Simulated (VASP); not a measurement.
# MoS2 in VASP: single point with r2SCAN+rVV10

Aim: the single point of MoS2 with r2SCAN+rVV10.

Program: VASP 6.6.1. These are calculated values, not measurements. Logs are shortened: lines on timing, memory, paths and dates and some standing lists are left out, and cuts for length are marked.

## 1. The slab as given

The cell holds a slab with vacuum, 3 atoms: a = 3.172 Å, b = 3.172 Å, c = 30.317 Å, α = 90.00°, β = 90.00°, γ = 120.00°.

The cell was built by a generator and needn't be a form met in nature.

## 2. Single point, r2SCAN+rVV10

POSCAR

```
MoS2
1.0
    3.1722934733      0.0000000000      0.0000000000
   -1.5861467366      2.7472867361      0.0000000000
    0.0000000000      0.0000000000     30.3169170444
S Mo
2 1
Direct
    0.6666666667      0.3333333333      0.6634616136
    0.6666666667      0.3333333333      0.7668523438
    0.0000000000      1.0000000000      0.7155613780
```

INCAR.step1

```
PREC = Accurate
ENCUT = 520
ISMEAR = 0
SIGMA = 0.04
LREAL = F
LASPH = T
NELM = 100
LDIPOL = T
IDIPOL = 3
DIPOL = 0.5 0.5 0.715
NBANDS = 20
GGA = PE
ALGO = Normal
EDIFF = 1E-4
LWAVE = T
LCHARG = F
```

INCAR.step2

```
PREC = Accurate
ENCUT = 520
EDIFF = 1E-7
ISMEAR = 0
SIGMA = 0.04
LREAL = F
LASPH = T
NELM = 100
ALGO = Normal
ISIF = 2
LWAVE = F
LCHARG = T
LDIPOL = T
IDIPOL = 3
DIPOL = 0.5 0.5 0.715
METAGGA = R2SCAN
LMIXTAU = T
LUSE_VDW = T
IVDW_NL = 2
BPARAM = 11.95
CPARAM = 0.0093
LELF = T
LVHAR = T
LVACPOTAV = T
NBANDS = 20
ISTART = 1
```

KPOINTS

```
Automatic mesh
0
Gamma
  15 15 1
```

Potentials or basis: VASP PAW PBE potentials, release 64 (S, Mo_sv).

Command:

```sh
$ cat potpaw_PBE.64/S/POTCAR potpaw_PBE.64/Mo_sv/POTCAR > POTCAR
$ cp INCAR.step1 INCAR
$ mpirun -np 1 vasp_std > vasp.out
$ cp INCAR.step2 INCAR
$ mpirun -np 1 vasp_std > vasp.out
```

OUTCAR:

```text
PREC = Accurate
   ENCUT = 520
   EDIFF = 1E-7
   ISMEAR = 0
   LREAL = F
   LASPH = T
   NELM = 100
   ISIF = 2
   METAGGA = R2SCAN
   IVDW_NL = 2
   BPARAM = 11.95
   ISTART = 1

 ion  position               nearest neighbor table
   1  0.667  0.333  0.663-   3 2.42   3 2.42   3 2.42
   2  0.667  0.333  0.767-   3 2.40   3 2.40   3 2.40
   3  0.000  0.000  0.716-   2 2.40   2 2.40   2 2.40   1 2.42   1 2.42   1 2.42

  LATTYP: Found a hexagonal cell.
 ALAT       =     3.1722934733
 C/A-ratio  =     9.5567819622

  Lattice vectors:

 A1 = (   3.1722934733,   0.0000000000,   0.0000000000)
 A2 = (  -1.5861467366,   2.7472867361,   0.0000000000)
 A3 = (   0.0000000000,   0.0000000000,  30.3169170444)

Analysis of symmetry for initial positions (statically):
=====================================================================
 Subroutine PRICEL returns:
 Original cell was already a primitive cell.

 Routine SETGRP: Setting up the symmetry group for a
 hexagonal supercell.

 Subroutine GETGRP returns: Found  6 space group operations
 (whereof  6 operations were pure point group operations)
 out of a pool of 24 trial point group operations.

The static configuration has the point symmetry C_3v.

Analysis of symmetry for dynamics (positions and initial velocities):
=====================================================================
 Subroutine PRICEL returns:
 Original cell was already a primitive cell.

 Routine SETGRP: Setting up the symmetry group for a
 hexagonal supercell.

 Subroutine GETGRP returns: Found  6 space group operations
 (whereof  6 operations were pure point group operations)
 out of a pool of 24 trial point group operations.

The dynamic configuration has the point symmetry C_3v.

 Subroutine INISYM returns: Found  6 space group operations
 (whereof  6 operations are pure point group operations),
 and found     1 'primitive' translations

----------------------------------------------------------------------------------------

                                     Primitive cell

  volume of cell :     264.2180

  direct lattice vectors                    reciprocal lattice vectors
     3.172293473  0.000000000  0.000000000     0.315229347  0.181997748  0.000000000
    -1.586146737  2.747286736  0.000000000     0.000000000  0.363995497  0.000000000
     0.000000000  0.000000000 30.316917044     0.000000000  0.000000000  0.032984884

  length of vectors
     3.172293473  3.172293473 30.316917044     0.363995497  0.363995497  0.032984884

  position of ions in fractional coordinates (direct lattice)
     0.666666667  0.333333333  0.663461614
     0.666666667  0.333333333  0.766852344
     0.000000000  0.000000000  0.715561378

  ion indices of the primitive-cell ions
   primitive index   ion index
                 1           1
                 2           2
                 3           3

----------------------------------------------------------------------------------------

 KPOINTS: Automatic mesh

Automatic generation of k-mesh.
 Grid dimensions read from file:
 generate k-points for:   15   15    1

 Generating k-lattice:

  Cartesian coordinates                     Fractional coordinates (reciprocal lattice)
     0.021015290  0.012133183  0.000000000     0.066666667  0.000000000  0.000000000
     0.000000000  0.024266366  0.000000000     0.000000000  0.066666667  0.000000000
     0.000000000  0.000000000  0.032984884     0.000000000  0.000000000  1.000000000

  Length of vectors
     0.024266366  0.024266366  0.032984884

  Shift w.r.t. Gamma in fractional coordinates (k-lattice)
     0.000000000  0.000000000  0.000000000

 Subroutine IBZKPT returns following result:
 ===========================================

 Found     27 irreducible k-points:

 Following reciprocal coordinates:
            Coordinates               Weight
  0.000000  0.000000  0.000000      1.000000
  0.066667  0.000000  0.000000      6.000000
  0.133333  0.000000  0.000000      6.000000
  0.200000  0.000000  0.000000      6.000000
  0.266667  0.000000  0.000000      6.000000
  0.333333 -0.000000  0.000000      6.000000
[... 16 lines left out ...]
  0.333333  0.200000  0.000000     12.000000
  0.400000  0.200000  0.000000      6.000000
 [... further k-points ...]
   k-points           NKPTS =     27   k-points in BZ     NKDIM =     27   number of bands    NBANDS=     20
   number of dos      NEDOS =    301   number of ions     NIONS =      3
   total plane-waves  NPLWV = 138240
   dimension x,y,z NGX =    24 NGY =   24 NGZ =  240
   dimension x,y,z NGXF=    48 NGYF=   48 NGZF=  480
   ions per type =               2   1
   NGX,Y,Z   is equivalent  to a cutoff of  12.58, 12.58, 13.16 a.u.
   NGXF,Y,Z  is equivalent  to a cutoff of  25.15, 25.15, 26.32 a.u.
 SYSTEM =  unknown system
   PREC   = accura    normal or accurate (medium, high low for compatibility)
   ISTART =      1    job   : 0-new  1-cont  2-samecut
   ICHARG =      0    charge: 1-file 2-atom 10-const
   ISPIN  =      1    spin polarized calculation?
   LNONCOLLINEAR =      F non collinear calculations
   LSORBIT =      F    spin-orbit coupling
   LASPH  =      T    aspherical Exc in radial PAW
   ENCUT  =  520.0 eV  38.22 Ry    6.18 a.u.   5.90  5.90 56.37*2*pi/ulx,y,z
   NELM   =    100;   NELMIN=  2; NELMDL=  0     # of ELM steps
   EDIFF  = 0.1E-06   stopping-criterion for ELM
   LREAL  =      F    real-space projection
   EDIFFG = 0.1E-05   stopping-criterion for IOM
   NSW    =      0    number of steps for IOM
   IBRION =     -1    ionic relax: 0-MD 1-quasi-New 2-CG
   NFREE  =      0    steps in history (QN), initial steepest desc. (CG)
   ISIF   =      2    stress and relaxation
   ISYM   =      2    0-nonsym 1-usesym 2-fastsym
   POTIM  = 0.5000    time-step for ionic-motion
   TEBEG  =    0.0;   TEEND  =   0.0 temperature during run
   PSTRESS=    0.0 pullay stress
   NELECT =      26.0000    total number of electrons
   NUPDOWN=      -1.0000    fix difference up-down
   EMIN   =  10.00;   EMAX   =-10.00  energy-range for DOS
   EFERMI =   0.00;   METHOD = LEGACY
   ISMEAR =     0;   SIGMA  =   0.04  broadening in eV -4-tet -1-fermi 0-gaus
   EFERMI_NEDOS =   21; number of points for ismear=-14 and -15
   IALGO  =     38    algorithm
   IMIX   =      4    mixing-type and parameters
     AMIX     =   0.40;   BMIX     =  1.00
     AMIX_MAG =   1.60;   BMIX_MAG =  1.00
  volume/ion in A,a.u.               =      88.07       594.34
  Fermi-wavevector in a.u.,A,eV,Ry     =   0.755809  1.428271  7.772282  0.571247
  Thomas-Fermi vector in A             =   1.853787
   LORBIT       =      0    0 simple, 1 ext, 2 COOP (PROOUT), +10 PAW based schemes
   METAGGA = R2SCAN    functional components
   LHFCALC =     F    Hartree Fock is set to
   AEXX    =    0.0000 exact exchange contribution
   IVDW_NL    =     2    kernel type
   BPARAM     =11.9500
   IVDW    =     0    specifies the selected vdW correction
   LEPSILON=     F    determine dielectric tensor
   LRPA    =     F    only Hartree local field effects (RPA)
 non-spin polarized calculation
 Gauss-broadening in eV      SIGMA  =   0.04
  energy-cutoff  :      520.00
  volume of cell :      264.22
 maximum number of plane-waves:      7152
 NGX is ok and might be reduce to    24
   NGX = 11   NGY = 11   NGZ =113

 number of electron      25.9999998 magnetization

 dipolmoment           0.000000      0.000000      0.000663 electrons x Angstroem

 Free energy of the ion-electron system (eV)
  ---------------------------------------------------
  ext. energy  EPLUGINS =         0.00000000
  ---------------------------------------------------
  free energy    TOTEN  =       -44.34624725 eV

  energy without entropy =      -44.34624725  energy(sigma->0) =      -44.34624725

 E-fermi :  -3.2516     XC(G=0):  -2.5694

 val. band max:       -3.5523287010   @ k =   0.3333   0.3333   0.0000
 cond. band min:      -1.7168092146   @ k =   0.3333   0.3333   0.0000
 fundamental gap:      1.8355194864
 Fermi energy:        -3.2516192529

 k-point     1 :       0.0000    0.0000    0.0000
  band No.  band energies     occupation
      1     -66.3355      2.00000
      2     -39.7534      2.00000
      3     -39.5275      2.00000
      4     -39.5275      2.00000
      5     -18.3185      2.00000
      6     -16.9589      2.00000
[... 12 lines left out ...]
     19       2.5342      0.00000
     20       2.7884      0.00000

 k-point     2 :       0.0667    0.0000    0.0000
  band No.  band energies     occupation
      1     -66.3337      2.00000
      2     -39.7498      2.00000
      3     -39.5457      2.00000
      4     -39.5316      2.00000
      5     -18.2490      2.00000
      6     -16.9306      2.00000
[... 12 lines left out ...]
     19       2.6226      0.00000
     20       2.8851      0.00000

 k-point     3 :       0.1333    0.0000    0.0000
  band No.  band energies     occupation
      1     -66.3284      2.00000
      2     -39.7394      2.00000
      3     -39.5971      2.00000
      4     -39.5432      2.00000
      5     -18.0472      2.00000
      6     -16.8485      2.00000
[... 12 lines left out ...]
     19       2.8848      0.00000
     20       3.1565      0.00000

 k-point     4 :       0.2000    0.0000    0.0000
  band No.  band energies     occupation
      1     -66.3206      2.00000
      2     -39.7242      2.00000
      3     -39.6720      2.00000
      4     -39.5604      2.00000
      5     -17.7342      2.00000
      6     -16.7217      2.00000
[... 429 lines left out ...]
 k-point    23 :       0.3333    0.2000    0.0000
  band No.  band energies     occupation
      1     -66.2904      2.00000
      2     -39.8822      2.00000
      3     -39.7012      2.00000
      4     -39.6648      2.00000
      5     -16.2670      2.00000
      6     -16.1134      2.00000
[... 12 lines left out ...]
     19       5.6634      0.00000
     20       6.0002      0.00000

 k-point    24 :       0.4000    0.2000    0.0000
  band No.  band energies     occupation
      1     -66.2889      2.00000
      2     -39.8904      2.00000
      3     -39.7105      2.00000
      4     -39.6618      2.00000
      5     -16.1795      2.00000
      6     -16.0732      2.00000
[... 12 lines left out ...]
     19       5.7492      0.00000
     20       6.3210      0.00000

 [... further k-points ...]

------------------------ aborting loop because EDIFF is reached ----------------------------------------

  FORCE on cell =-STRESS in cart. coord.  units (eV):
  Direction    XX          YY          ZZ          XY          YZ          ZX
  --------------------------------------------------------------------------------------
  -------------------------------------------------------------------------------------
  Total       -0.1590786     -0.1590786     -0.6817443     -0.0000000      0.0000000      0.0000000
  in kB       -0.9646285     -0.9646285     -4.1339930     -0.0000000      0.0000000      0.0000000
  external PRESSURE =      -2.0210834 kB  Pullay stress =       0.0000000 kB

 VOLUME and BASIS-vectors are now :
 -----------------------------------------------------------------------------
  energy-cutoff  :      520.00
  volume of cell :      264.22
      direct lattice vectors                 reciprocal lattice vectors
     3.172293473  0.000000000  0.000000000     0.315229347  0.181997748  0.000000000
    -1.586146737  2.747286736  0.000000000     0.000000000  0.363995497  0.000000000
     0.000000000  0.000000000 30.316917044     0.000000000  0.000000000  0.032984884

 POSITION                                       TOTAL-FORCE (eV/Angst)
 -----------------------------------------------------------------------------------
      1.58615      0.91576     20.11411        -0.000000      0.000000      0.397525
      1.58615      0.91576     23.24860         0.000000     -0.000000     -0.020534
      0.00000      0.00000     21.69361         0.000000      0.000000     -0.376991
 -----------------------------------------------------------------------------------
    total drift:                                0.000000      0.000001     -0.002701

  FREE ENERGIE OF THE ION-ELECTRON SYSTEM (eV)
  ---------------------------------------------------
  free  energy   TOTEN  =       -44.3462472533 eV

  energy  without entropy=      -44.3462472533  energy(sigma->0) =      -44.34624725

 vacuum level on the upper side and lower side of the slab         2.612         2.598
```

Wall time 14 min (1 thread of Intel Xeon Platinum 8488C (Sapphire Rapids), shared host); peak memory 0.94 GiB.

Results:

- Free energy: -44.3462 eV
- Largest force: 0.398 eV/Å
- Band gap on the k mesh: 1.84 eV, direct
- Ionisation potential of the upper face: 6.16 eV

Forces in eV/Å, atoms in the order of the input:
```
S    0.000  0.000  0.398
S    0.000  0.000 -0.021
Mo   0.000  0.000 -0.377
```

Caveat: the PAW data sets were made with another functional, which shifts forces and pressure a little.
